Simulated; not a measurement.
# Phases of InSb at 10 GPa

Structure types of InSb are relaxed in primitive cells with their symmetry kept at 10 GPa, on PAW files; LAPW relaxes the small cells further and takes the PAW cell for the others (marked *). The enthalpy is E + pV at zero temperature, without zero-point motion. Only the types listed were tried, and differences under about 5 meV/atom are mesh noise. The real phase may be another.

Computed with an electronic-structure code; functional PBE, scalar-relativistic. Settings: Fermi–Dirac smearing of 0.1 eV, no spin polarisation. Methods: LAPW: all electrons, basis error target 0.5 meV/atom; PAW: frozen-core files, cutoff 420 eV.

k meshes: rocksalt 12×12×12, CsCl 12×12×12, zincblende 11×11×11, wurtzite 9×9×5, NiAs 9×9×5.

Spin–orbit coupling is left out, which matters for the heavy atoms.

Problem. Which type is lowest in enthalpy, and by how much?

Solution. CsCl, 9 meV/atom below rocksalt. The whole table:

```json
{"start type": "rocksalt", "ends as": "rocksalt, Fm-3m", "a, b, c (Å)": "5.857, 5.857, 5.857", "V (Å³/atom)": "25.11", "H − H(lowest), LAPW (meV/atom)": "8.7", "same, PAW": "8.4"}
{"start type": "CsCl", "ends as": "CsCl, Pm-3m", "a, b, c (Å)": "3.618, 3.618, 3.618", "V (Å³/atom)": "23.67", "H − H(lowest), LAPW (meV/atom)": "0.0", "same, PAW": "0.0"}
{"start type": "zincblende", "ends as": "zincblende, F-43m", "a, b, c (Å)": "6.255, 6.255, 6.255", "V (Å³/atom)": "30.59", "H − H(lowest), LAPW (meV/atom)": "255.6", "same, PAW": "255.2"}
{"start type": "wurtzite*", "ends as": "wurtzite, P6_3mc", "a, b, c (Å)": "4.403, 4.403, 7.281", "V (Å³/atom)": "30.56", "H − H(lowest), LAPW (meV/atom)": "265.4", "same, PAW": "265.1"}
{"start type": "NiAs*", "ends as": "NiAs, P6_3/mmc", "a, b, c (Å)": "4.015, 4.015, 7.230", "V (Å³/atom)": "25.23", "H − H(lowest), LAPW (meV/atom)": "48.0", "same, PAW": "47.9"}
```

Problem. Split the lead of CsCl over rocksalt into energy and pV.

Solution. For rocksalt less CsCl: ΔE = -81.0 meV/atom, and p·ΔV = 10 GPa × +1.4366 Å³ × 6.242 meV/(GPa·Å³) = +89.7 meV/atom, together 8.7 meV/atom. CsCl wins by its smaller volume, against the internal energy.

Cost: 10 timed runs behind this (inputs of 2 to 4 atoms) took 13 s to 2.3 min of wall time each (median 45 s), on one thread of Arm Neoverse V2. Launch command: `dft run input.yaml --threads 1 --pin off --max-ram 3584MiB --backend cpu --events-out ev --progress --plain --runs-dir out`. The hosts were shared, and the program was a development build.
